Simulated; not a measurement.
Level of theory: DFT PBE, scalar-relativistic, plane waves, PAW. Settings: cutoff 420 eV, Γ-centred meshes spaced at most about 0.3 Å⁻¹, and about 0.25 Å⁻¹ or finer for metals (2π included), Gaussian smearing. Spin is collinear in cells that carry moments; the others ran without spin or lost their moments.

These are static total energies at zero pressure.

Two relaxed structures of Ta₃RhN₄:

A. (parallel moments up to 0.2 μB)

Space group P4/mmm (No. 123). a = 3.532 Å, b = 3.532 Å, c = 7.969 Å, α = 90.00°, β = 90.00°, γ = 90.00°
```
atom  site  symmetry       x       y       z
  Ta    1a     4/mmm  0.0000  0.0000  0.0000
  Ta    2h       4mm  0.5000  0.5000  0.7130
  Rh    1b     4/mmm  0.0000  0.0000  0.5000
   N    4i      2mm.  0.0000  0.5000  0.8392
```

B. (no moments)

Space group Pmmm (No. 47). a = 3.196 Å, b = 4.386 Å, c = 6.127 Å, α = 90.00°, β = 90.00°, γ = 90.00°
```csv
atom,site,symmetry,x,y,z
Ta,2t,mm2,0.5000,0.5000,0.2547
Ta,1c,mmm,0.0000,0.0000,0.5000
Rh,1a,mmm,0.0000,0.0000,0.0000
N,1g,mmm,0.0000,0.5000,0.5000
N,2s,mm2,0.5000,0.0000,0.7480
N,1e,mmm,0.0000,0.5000,0.0000
```

Question: Which is lower in energy, and by how much?

Answer: A is lower, by 23 meV/atom. A has space group P4/mmm (No. 123), 12.4 Å³/atom and no gap on its mesh; B has Ta and Rh ordered on rock salt sites, space group Pmmm (No. 47), 10.7 Å³/atom and no gap. Counting N atoms around Rh and Ta (those within 1.25 times the shortest such distance or 1.15 times the sum of covalent radii; the shortest distance is added where it is long for a bond; a slash parts the counts of unlike sites), A has Ta 4/8, Rh 8 from 3.2 Å and B has Ta 6, Rh 6. Their magnetic states differ too, which can make part of the margin. The lower one is the more open, so pressure narrows the difference. Both come from invented guesses. The lowest form computed isn't among them: it has space group P4/mmm (No. 123), 11.2 Å³/atom and lies 87 meV/atom below the best shown.

The k mesh leaves some 4 meV/atom of noise in the energy of each metallic cell. Spin–orbit coupling, which can matter for Ta, is left out. The magnetic state reached may not be the lowest. Cells relaxed within their symmetry can be saddle points. Some types were kept out of the candidates beforehand, so the set may lack a known form.
